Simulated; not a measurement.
A crystal relaxed with r2SCAN in a PAW code has space group P3m1 (No. 156) and a = 4.047 Å, c = 10.367 Å.

```
atom  site       x       y       z
   Y    1b  0.3333  0.6667  0.9938
   Y    1b  0.3333  0.6667  0.4661
   Y    1c  0.6667  0.3333  0.2279
  Xx    1c  0.6667  0.3333  0.7248
   N    1b  0.3333  0.6667  0.2142
   N    1b  0.3333  0.6667  0.6915
   N    1c  0.6667  0.3333  0.4514
   N    1c  0.6667  0.3333  0.9803
```

With r2SCAN the valence top lies at H and the conduction bottom at K, 1.86 eV higher; the smallest vertical gap, at H–K (0.30 of the way from H), is 2.00 eV. With HSE06 the valence top lies at H and the conduction bottom at K, 2.46 eV higher; the smallest vertical gap, at K, is 2.62 eV. Meshes: r2SCAN 12×12×4, HSE06 6×6×2. r2SCAN's ε∞ is 6.3 along x and y, 6.5 along z.

Problem. Which element is Xx?
A. Sc
B. La
C. Lu

Solution. B. Xx is La: LaY₃N₄, ordered on the wurtzite lattice (P3m1) with 8 atoms a cell (no longer in that coordination). Y is surrounded by 4 N at 2.29–2.34 Å; Y is surrounded by 5 N at 2.34–2.61 Å; Y is surrounded by 5 N at 2.32–2.57 Å; La is surrounded by 4 N at 2.36–2.65 Å; N is surrounded by 5 Y at 2.29–2.61 Å; N is surrounded by 1 Y at 2.34 Å and 3 La at 2.36 Å; N is surrounded by 4 Y at 2.32–2.34 Å; N is surrounded by 4 Y at 2.34–2.57 Å and 1 La at 2.65 Å.

Spin-unpolarised throughout. Whether this structure exists isn't addressed.

Spin-orbit coupling is left out.

The meshes of the hybrids are coarse, so their gaps aren't converged to the digits shown.

Cost: 7 timed runs behind this (inputs of 8 atoms) took 4.5 to 62 s of wall time each (median 15 s), on 4 threads of AMD EPYC 9R45 (Zen 5). Among them: r2SCAN single point, 5.9 s; r2SCAN relaxation, 12 s; HSE06 single point, 62 s. Launch command: `dft run input.yaml --threads 4 --pin off --max-ram 6451MiB --backend cpu --events-out ev --progress --plain --runs-dir out`. The times give a sense of scale, and aren't a controlled comparison. The hosts were shared, and the program was a development build.
